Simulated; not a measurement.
Relaxed sheet of Ta₂CF₂ (a trial structure of the M2XT2 hcp type):

```yaml
crystal:
  lattice:
    - [2.97823, 0.00000, 0.00000]
    - [-1.48912, 2.57923, 0.00000]
    - [0.00000, 0.00000, 34.00000]
  periodic: [true, true, false]
  atoms:
    - { symbol: Ta, position: [0.33333, 0.66667, 0.53973] }
    - { symbol: Ta, position: [0.66667, 0.33333, 0.46027] }
    - { symbol: C, position: [0.00000, 0.00000, 0.50000] }
    - { symbol: F, position: [0.00000, 0.00000, 0.58221] }
    - { symbol: F, position: [0.00000, 0.00000, 0.41779] }
```

Theory: DFT PBE+D3(BJ), scalar-relativistic, plane waves, PAW. Cutoff 420 eV; k points 15×15×1 on the computed 5-atom cell (Γ-centred); Gaussian smearing, width 0.10 eV; no spin polarisation. The sheet is isolated along c (Coulomb cut-off).

Atoms relax at each strain; stress is positive in compression. Unstrained: gap none (metal or semimetal), thickness 5.590 Å.

(1) Which strain in the plane gives ΔE (meV/cell) = 29.1, σxx (N/m) = 6.24, σyy (N/m) = 2.24?

Spin-orbit coupling is left out, which matters for the bands of heavy elements.

Results:

(1) Strain along x (y held) of -2 %. Stress that grows in proportion gives ΔE = ½σεA, with A = 7.68 Å² unstrained, so ε is about -1.9 %; positive stress means squeezing. The gap is then none (metal or semimetal).

Wall time of the runs with 5 atoms in the input, where recorded: PBE+D3(BJ) cell relaxation, 54 s; PBE+D3(BJ) relaxation (3 runs), 1.7 to 1.8 min each. They ran on one thread (processor not recorded). Each time covers all that its run computed. The program was a development build.
